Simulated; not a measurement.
Kick test of a cell of Si3NiPt2

It was reached by relaxing an invented guess, and it needn't be the stable form of this composition.

All numbers below come from DFT PBE, scalar-relativistic, plane waves, PAW. Settings: cutoff 420 eV, Γ-centred mesh 12×4×8 on the computed 12-atom cell, Gaussian smearing of 0.10 eV; no spin polarisation.

The cell below (12 atoms, space group Pmmn (No. 59)) is relaxed within its symmetry.

```
Si Ni Pt
1.0
     3.38350    0.00000    0.00000
     0.00000    9.97148    0.00000
     0.00000    0.00000    4.92636
Si Ni Pt
6 2 4
Direct
  0.50000 0.34304 0.83074
  0.50000 0.65696 0.83074
  0.50000 0.00000 0.85235
  0.00000 0.15696 0.16926
  0.00000 0.50000 0.14765
  0.00000 0.84304 0.16926
  0.50000 0.00000 0.33148
  0.00000 0.50000 0.66852
  0.50000 0.33410 0.32555
  0.50000 0.66590 0.32555
  0.00000 0.16590 0.67445
  0.00000 0.83410 0.67445
```

For the test it was strained at random (σ = 1.5 % a component), the atoms were moved at random (σ = 0.05 Å), and all was relaxed again on a coarse 6×4×2 mesh (in the run’s order of axes) with 0.20 eV smearing, with no symmetry imposed.

Spin–orbit coupling, which can matter for Pt, is left out. Trial moments died out on the coarse mesh, so the last step has no spin; another magnetic start might hold.

Task: What happens?

Result: It returns, within 2 meV/atom of the unmoved cell on that mesh and with the same symmetry when read at 0.1 Å. So it is stable against the distortions that fit this cell and that this random move excites. Modes that don't fit the cell aren't tested.

Wall-clock times with 12 atoms in the input, where recorded: PBE single point (2 runs), 8.4 to 56 s each; PBE cell relaxation (2 runs), 96 s to 5 min each. They ran on 4 threads of Intel Xeon at 2.5 GHz (Skylake/Cascade Lake). Launch command: `dft run input.yaml --threads 4 --pin off --max-ram 8192MiB --backend cpu --events-out ev --progress --plain --runs-dir out`. The times give a sense of scale, and aren't a controlled comparison. The hosts were shared with other jobs. The program was a development build.
